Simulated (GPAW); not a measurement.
Runs of GPAW 26.7.0 on HgS. It takes space group P-6m2 (No. 187, hexagonal). Conventional cell: a = 3.842 Å, b = 3.842 Å, c = 3.492 Å, α = 90.00°, β = 90.00°, γ = 120.00°. Around Hg (site symmetry -6m2) lie 6 S at 2.82 Å. S (site symmetry -6m2) is surrounded by 6 Hg at 2.82 Å. The cell was built by a generator and needn't be a form met in nature.

```tsv
level	potentials or basis	eigensolver	pressure (GPa)
RPBE	the program's PAW data sets (release 1.2.1) made for this functional, pw	-	(a)
PBEsol	PAW data sets generated in the run's folder for this functional, pw	-	(b)
LDA	the program's PAW data sets (release 1.2.1) made for this functional, pw	-	-5.9
BLYP	PAW data sets generated in the run's folder for this functional, pw	davidson	5.5
revPBE	the program's PAW data sets (release 1.2.1) made for this functional, pw	-	2.1
```

Alike in all rows: task band structure; no spin polarisation; cell as given; k mesh 8 × 8 × 8; cutoff (eV) 600; smearing fermi-dirac 0.05 eV.

Fill in the values left out.

(a) 2.8; (b) -3.7.

Runs at the PBE level aren't shown here.

Wall-clock times with 2 atoms in the input: LDA band structure, 59 s; revPBE band structure, 60 s; RPBE band structure, 61 s; BLYP band structure, 64 s; PBEsol band structure, 66 s. They ran on one thread of Arm Neoverse V1. This isn't a like-for-like benchmark. The hosts were shared with other jobs.
